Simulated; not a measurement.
## ⁹¹Zr NMR of the central transition in Zr3N4 at a changed volume

Cell: an entry of the Crystallography Open Database (COD), relaxed with PBE at fixed cell and then changed (volume scaled by 0.94, ions relaxed).

Space group I-43d (No. 220); a = 6.6024 Å.

```
site  Wyckoff  site symmetry       x       y       z
  Zr      12a           -4..  0.3750  0.0000  0.2500
   N      16c            .3.  0.0736  0.0736  0.0736
```

One atom of each set is listed; the run and its k-mesh use a cell of 14 atoms with edges of 5.72, 5.72, 5.72 Å.

Method: Kohn–Sham DFT, PBE, plane waves and PAW, scalar-relativistic, 420 eV cutoff, Γ-centred 6×6×6 k-points, Fermi–Dirac smearing 0.02 eV.

⁹¹Zr has I = 5/2 and Q = -176.0 mb (Pyykkö 2018); at 16.4 T its Larmor frequency is ν₀ = 65.2 MHz. Only the quadrupole interaction is simulated: positions count from each site's isotropic chemical shift, and shift anisotropy, dipolar and J coupling are left out.

Simulated pattern of one Zr site (static powder, Gaussian broadening 10 kHz):

(offset (kHz), height): (-263.4, 0), (-245.1, 90), (-226.8, 100), (-208.5, 64), (-190.2, 52), (-171.9, 45), (-153.6, 41), (-135.3, 39), (-117.0, 36), (-98.7, 35), (-80.4, 34), (-62.1, 34), (-43.8, 33), (-25.6, 33), (-7.3, 32), (11.0, 26), (29.3, 27), (47.6, 29), (65.9, 32), (84.2, 37), (102.5, 45), (120.8, 71), (139.1, 64), (157.4, 0)

(1) Which |C_Q| and η does the pattern imply?

## Answers

(1) The pattern spans 379 kHz before broadening and its centre of gravity is at -72.7 kHz, which fixes P_Q; the places of the horns and steps fix η. That gives P_Q = 28.1 MHz, |C_Q| = 28.1 MHz and η = 0.00. The sign of C_Q can't be read from the pattern.

An axis of threefold or higher order runs through Zr, so V_zz lies along it and η is zero.

Without spin–orbit coupling (the program notes it for Zr) the gradients can shift by some per cent, and by up to a factor of two, as the program warns. At this changed cell the PBE pressure is 21 GPa.

The relaxation (4 steps) took 19 s of wall time (66 s of CPU time) and 0.73 GiB at its peak, on 4 threads of Intel Xeon Platinum 8259CL CPU @ 2.50GHz (Skylake/Cascade Lake) (x86_64; 16 cores open to the job, memory cap 8.0 GiB, no GPU), a shared host with a load of 0.6 a core.
